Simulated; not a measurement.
An input:

```yaml
crystal:
  lattice:
    - [4.8174742715, 0.0, 0.0]
    - [-2.4087371357, 4.1720551012, 0.0]
    - [0.0, 0.0, 2.8091517068]
  atoms:
    - { symbol: As, position: [0.0, 1.0, 0.0] }
    - { symbol: As, position: [0.3333333333, 0.6666666667, 0.5] }
    - { symbol: As, position: [0.6666666667, 0.3333333333, 0.5] }
hamiltonian:
  xc: rpbe
  pseudopotentials:
    kind: paw
    paw:
      As: "pseudopotentials/As.paw"
basis:
  ecutwfc: 420
  fft_grid_basis: typed
kpoints:
  mp_grid: { grid: [9, 9, 12], shift: [0, 0, 0] }
magnetization:
  spin_polarized: false
scf:
  occupations: { method: fermi_dirac, width: 0.1 }
  lower_state_search: "off"
output:
  stress: true
```

Terminal output

```
Engine: dft, aarch64-unknown-linux-gnu
Pseudopotentials: kind: paw
Pseudopotential: As, paw, valence charge 15, recommended cutoff 420 eV (normal) 
Functional definition: RPBE
  parameter kappa = 0.804
  parameter beta = 0.06672455060314922
  exchange = rpbe_x(kappa = kappa, mu = beta*pi^2/3)
  correlation = pbe_c(beta = beta)
Crystal: 3 atoms, lattice volume = 56.460 Å³
Basis set: ecut = 420 eV, 1125 PW (Γ)
Bands: 27, of which v1, the nominal top of the filled ones, is band 23 counted from 1 (22 counted from 0)
Symmetry: 24 space group operations
Space group: P6/mmm (ITA 191), of the structure as read, at distance tolerance 3.8e-5 Å
k-points: 84 of 972
Non-local potential: As, projectors of the file, l = 0: 2, l = 1: 2, l = 2: 3, l = 3: 1
PAW form: soft (Blöchl's): semilocal exchange-correlation on the pseudo side does not see the compensation charge
PAW frozen core: As, regenerated for the run's functional, and the local potential with it (the file was generated under x = pbe(κ = 0.804, μ = 0.2195149727645171), c = pbe(β = 0.06672455060314922))
PAW one-centre angular grid: As, 590 points (default); XC on 64 Gauss nodes
Initial density: superposition of atomic densities (neutral atoms: chi_scale 0, normalization atom), corrected by the library's trained network
Initial wavefunctions: pseudopotential atomic-orbital guess
Functional: x = rpbe, c = pbe(β = 0.06672455060314922)
SCF iter   1: F=—  HF=-14584.495873 eV  |F-HF|=—  |Δ(HF+E_count)|=         —  Δρ=2.72e-3  dr2=3.94e-3  ethr=1.77e-3  ⟨swp⟩=5.9  Hψ=19397  notcnv=0  defer=13
automatic band count: the SCF goes on with 31 bands, as 27 were too few: the levels above may hold too much charge
SCF iter   2: F=—  HF=-14584.495350 eV  |F-HF|=—  |Δ(HF+E_count)|=   5.23e-4  Δρ=1.62e-3  dr2=1.33e-3  ethr=8.76e-6  ⟨swp⟩=2.0  Hψ=3770  notcnv=0  defer=11
SCF iter   3: F=—  HF=-14584.495476 eV  |F-HF|=—  |Δ(HF+E_count)|=   1.26e-4  Δρ=5.73e-4  dr2=1.70e-4  ethr=2.95e-6  ⟨swp⟩=2.0  Hψ=3350  notcnv=0  defer=11
SCF iter   4: F=—  HF=-14584.495468 eV  |F-HF|=—  |Δ(HF+E_count)|=   7.95e-6  Δρ=1.50e-4  dr2=1.18e-5  ethr=3.77e-7  ⟨swp⟩=2.9  Hψ=4305  notcnv=0  defer=11
SCF iter   5: F=—  HF=-14584.495466 eV  |F-HF|=—  |Δ(HF+E_count)|=   1.99e-6  Δρ=2.42e-5  dr2=4.33e-7  ethr=2.63e-8  ⟨swp⟩=2.6  Hψ=3819  notcnv=0  defer=11
SCF iter   6: F=-14584.495466 eV  HF=-14584.495466 eV  |F-HF|=5.81e-8  |Δ(HF+E_count)|=   2.31e-8  Δρ=7.20e-6  dr2=3.26e-8  ethr=2.22e-10  ⟨swp⟩=4.0  Hψ=8638  notcnv=0
SCF 1 converged in 6 iterations: F = -14584.495466 eV  dr2 = 3.26e-8
SCF converged after 6 iterations
Free energy (F): -14584.495466 eV
Harris-Foulkes:  -14584.495466 eV  (|F-HF|=5.81e-8)
Internal energy: -14584.446898 eV  (E = F + TS)
E sigma→0 (E₀):  -14584.471182 eV
Entropy (-TS):   -0.048567 eV (-16.189 meV/atom)
Fermi energy:    12.781537 eV
--- Per-component energies (eV) ---
  E_band       = -604.552913
  E_kinetic    = 305.903964
  E_local      = -4331.671724  (includes V_loc(G=0)·N_el)
  E_nonlocal   = -2017.320000
  E_hartree    = 2484.622008
  E_xc         = -237.910452
  E_vxc        = -237.562577  (∫ρ·V_xc dr)
  E_paw        = -5518.695419  (= ΣΔE_a)
  E_vpaw       = 706.858199  (= ΣTr[D̂ρ^β])
  E_aug_tail   = 0.000020  (compensation charges beyond the density's cutoff)
  E_ewald      = -5268.672830
  E_core_change = -0.702465  (= ΣΔE_core)
  E_smearing   = -0.048567  (= −TS)
  E_closure    = -0.000000  (closes the sum)
  Σ components = -14584.495466   (vs F -14584.495466, Δ=0.00e0)
--- Stress (GPa, compression-positive) ---
        2.929484      -0.000000      -0.000000
        0.000000       2.929484      -0.000000
       -0.000000      -0.000000       4.770481
  P = ⅓ Tr σ = 3.5431 GPa (35.431 kbar)
```

The RPBE equation of state behind this (3 atoms in its input) took 3.3 s of wall time on 2 threads (processor not recorded). The program was a development build.
